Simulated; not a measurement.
## BRu4: competing structures

The calculation used an electronic-structure code, DFT PBE, scalar-relativistic, plane waves, PAW. Settings: cutoff 420 eV, Γ-centred meshes spaced at most about 0.3 Å⁻¹, and about 0.25 Å⁻¹ or finer for metals (2π included), Gaussian smearing. Spin is collinear in cells that carry moments; the others ran without spin or lost their moments.

The zero of energy is the elements' standard structures at the same level; no fitted shifts are applied.

Temperature and zero-point effects are left out. Larger cells and other orderings weren't all tried, so the list isn't exhaustive. For metals, differences of a few meV/atom aren't resolved. The magnetic state reached may not be the lowest.

Invented guesses were relaxed alike, and ends that match in structure, energy and magnetic state were merged. ΔE counts from the first row. Coordination counts Ru atoms around B (those within 1.25 times the shortest such distance or 1.15 times the sum of covalent radii, 1.27 where that leaves under three; a plus sign parts nearer from farther groups; the shortest distance is added where it exceeds 1.18 times the sum of covalent radii). The ends were matched against large subsets of the Crystallography Open Database and the Materials Project, so a missing match doesn't prove that a structure is unreported.

```csv
#,reached from,type and space group,atoms,Å³/atom,coordination,ΔE (meV/atom),gap on mesh (eV),moments,in databases
1,a cell proposed by chemical analogy,P6_3/mmc (No. 194),10,12.4,B 6,0,0.00,none,no match
2,"a relaxed cell, shaken at random and relaxed again",C2/m (No. 12),5,12.2,B 8,30,0.00,none,no match
3,a cell proposed by chemical analogy,I4/m (No. 87),5,12.2,B 8,33,0.00,none,no match
4,FeCl4 type (Cmmm),Cmmm (No. 65),5,12.6,B 6,104,0.00,none,no match
5,a cell proposed by chemical analogy,P-3m1 (No. 164),5,12.5,B 6,160,0.00,none,no match
6,Co4N type (Pm-3m),Pm-3m (No. 221),5,13.0,B 6,360,0.00,none,no match
7,Hg4Pt type (Im-3m),Im-3m (No. 229),5,13.9,B 8,833,0.00,none,no match
8,random cell,P6/mmm (No. 191),5,17.6,B 2+6,1318,0.00,none,no match
9,random cell,Pm-3m (No. 221),5,19.3,B 12+8 from 3.2 Å,2634,0.00,"parallel, 0.4 μB",no match
```

The lowest: Space group P6_3/mmc (No. 194), hexagonal, a = 2.773 Å, c = 18.585 Å. B has 6 Ru at 2.15 Å; Ru on its first site is surrounded by 3 B at 2.15 Å and 10 Ru at 2.67–2.87 Å; Ru on its second site has 12 Ru at 2.67–2.77 Å. Its energy over the elements is −0.08 eV/atom. Whether it is stable depends on the other phases of the system, which aren't compared here. An observed structure of this formula, if there is one, may be missing.

```
B Ru
1.0
     2.77331    0.00000    0.00000
    -1.38665    2.40175    0.00000
     0.00000    0.00000   18.58493
B Ru
2 8
Direct
  0.66667 0.33333 0.25000
  0.33333 0.66667 0.75000
  0.33333 0.66667 0.17266
  0.33333 0.66667 0.32734
  0.66667 0.33333 0.05747
  0.33333 0.66667 0.94253
  0.66667 0.33333 0.82734
  0.66667 0.33333 0.67266
  0.33333 0.66667 0.55747
  0.66667 0.33333 0.44253
```

The second: Space group C2/m (No. 12), monoclinic, a = 9.346 Å, b = 2.737 Å, c = 6.628 Å, β = 133.9°. Around B lie 8 Ru at 2.24–2.37 Å and 2 B at 2.74 Å; Ru on its first site has 2 B at 2.24 Å and 10 Ru at 2.62–2.74 Å; Ru on its second site has 2 B at 2.37 Å, 10 Ru at 2.62–2.74 Å and 1 Ru at 3.10 Å. Counting Ru atoms around B, the first has B 6 and the second has B 8. Shaken at random and relaxed again, row 6 came back. Cells without such a test can be saddle points.

```cif
data_structure
_symmetry_space_group_name_H-M 'P 1'
_symmetry_Int_Tables_number 1
_cell_length_a 4.8690
_cell_length_b 4.8690
_cell_length_c 6.6281
_cell_angle_alpha 131.716
_cell_angle_beta 131.716
_cell_angle_gamma 32.647
_cell_volume 61.08
loop_
_atom_site_label
_atom_site_type_symbol
_atom_site_fract_x
_atom_site_fract_y
_atom_site_fract_z
_atom_site_occupancy
B1 B 0.00000 0.00000 0.50000 1
Ru1 Ru 0.24559 0.24559 0.32372 1
Ru2 Ru 0.42048 0.42048 0.14176 1
Ru3 Ru 0.57952 0.57952 0.85824 1
Ru4 Ru 0.75441 0.75441 0.67628 1
```

Some structure types and database cells were kept out of the candidates from the start, so a known form may be missing.
